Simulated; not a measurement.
The system is TiMo.

```
Ti Mo
1.0
     3.16491    0.00000    0.00000
     0.00000    3.16491    0.00000
     0.00000    0.00000    3.16491
Ti Mo
1 1
Direct
  0.50000 0.50000 0.50000
  0.00000 0.00000 0.00000
```

The cell was built by a generator and needn't be a form met in nature.

```yaml
Program: an electronic-structure code
Task: relaxation of cell and atoms
Functional: HF
Potentials_or_basis: built-in PAW
Cutoff: "420 eV (not typed: the program's choice for these potentials)"
k_mesh: 4 × 4 × 4
Occupations: fermi-dirac, width 0.05 eV
Spin: no spin polarisation
```

At the start: volume 15.85 Å³/atom.

Q: Where does the relaxation end?

A: It ends after 4 steps and the volume is 16.12 Å³/atom (+1.7 %); space group Pm-3m (No. 221, to 0.05 Å).

Step by step:
| step | energy change (eV) | largest force (eV/Å) | volume (Å³) |
| --- | --- | --- | --- |
| 1 | 0.0000 | 0.0000 | 31.70 |
| 2 | -0.1525 | 0.0000 | 32.27 |
| 3 | -0.1526 | 0.0000 | 32.24 |
| 4 | -0.1530 | 0.0000 | 32.24 |

Final structure:
```cif
data_structure
_symmetry_space_group_name_H-M 'P 1'
_symmetry_Int_Tables_number 1
_cell_length_a 3.1828
_cell_length_b 3.1828
_cell_length_c 3.1828
_cell_angle_alpha 90.000
_cell_angle_beta 90.000
_cell_angle_gamma 90.000
_cell_volume 32.24
loop_
_atom_site_label
_atom_site_type_symbol
_atom_site_fract_x
_atom_site_fract_y
_atom_site_fract_z
_atom_site_occupancy
Ti1 Ti 0.50000 0.50000 0.50000 1
Mo1 Mo 0.00000 0.00000 0.00000 1
```

Caveat: the k mesh is coarse (spacing up to 0.50 Å⁻¹), so the values aren't converged, least of all with exact exchange; the plane-wave basis is chosen anew once the cell has moved, so the energies of steps on either side of that aren't comparable; the PAW data sets come from PBE, with cores solved anew for the run's functional, which leaves a small shift of forces and pressure.

A run of the HF cell relaxation behind this (2 atoms in its input) needed 45 s on 2 threads of Arm Neoverse V1, with a peak memory of 0.65 GiB. The command was `dft run input.yaml --threads 2 --pin off --max-ram 5632MiB --backend cpu --events-out ev --progress --plain --runs-dir out`. The host was shared, and the program was a development build.
